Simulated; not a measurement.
Method: DFT PBE, scalar-relativistic, plane waves, PAW. All cells share a 420 eV cutoff and Γ-centred k meshes spaced at most about 0.3 Å⁻¹ (about 0.25 or finer for metals, 2π included). No spin polarisation.

Each guess is relaxed in cell and atoms at zero pressure, on a coarse mesh first where it starts far from rest and then on a converged one. The steps can't lower the symmetry of the start, but it can rise. Energies are static (0 K, no zero-point motion).

Two unrelaxed guesses for Hf4Br:

A.

Space group P4/mmm (No. 123). a = 4.581 Å, b = 4.581 Å, c = 6.478 Å, α = 90.00°, β = 90.00°, γ = 90.00°
```
atom  site  symmetry       x       y       z
  Hf    4i      2mm. 0.5000  0.0000  0.2500
  Br    1a     4/mmm  0.0000  0.0000  0.0000
```

B.

Space group Pm-3m (No. 221). a = 4.723 Å, b = 4.723 Å, c = 4.723 Å, α = 90.00°, β = 90.00°, γ = 90.00°
| atom | site | symmetry | x | y | z |
| --- | --- | --- | --- | --- | --- |
| Hf | 1b | m-3m | 0.5000 | 0.5000 | 0.5000 |
| Hf | 3c | 4/mm.m | 0.0000 | 0.5000 | 0.5000 |
| Br | 1a | m-3m | 0.0000 | 0.0000 | 0.0000 |

Problem. Which guess leads to the lower structure, and by how much?

Solution. A ends lower, by 0.49 eV/atom. A: P4/mmm at 27.2 Å³/atom → P4/mmm at 23.9 Å³/atom; B: Pm-3m at 21.1 Å³/atom → Pm-3m at 29.1 Å³/atom. Counting Hf atoms around Br (those within 1.25 times the shortest such distance or 1.15 times the sum of covalent radii, 1.27 where that leaves under three; a plus sign parts nearer from farther groups; the shortest distance is added where it exceeds 1.18 times the sum of covalent radii), the end of A has Br 8 and the end of B has Br 12+8 from 3.7 Å. End of A. Conventional cell: a = 4.321 Å, c = 6.387 Å. Hf is surrounded by 2 Br at 2.76 Å, 5 Hf at 2.95–3.06 Å and 1 Hf at 3.44 Å; Br is surrounded by 8 Hf at 2.76 Å. End of B. Conventional cell: a = 5.259 Å. Hf on a site of symmetry m-3m is surrounded by 6 Hf at 2.63 Å; Hf on a site of symmetry 4/mmm is surrounded by 2 Hf at 2.63 Å, 4 Br at 3.72 Å and 8 Hf at 3.72 Å; Br is surrounded by 12 Hf at 3.72 Å and 8 Hf at 4.55 Å.

Ends held by symmetry can be saddle points. Neither end is the lowest form computed: that has space group Cmmm (No. 65) and lies 0.70 eV/atom below the better end. Even the lowest of the cells shown lies +0.79 eV/atom against the elements. Spin–orbit coupling, which can matter for Hf, is left out. A magnetic state wasn't ruled out in cells without spin, among them P4/mmm, Pm-3m. Some structure types and database cells were kept out of the candidates from the start, so a known form may be missing.
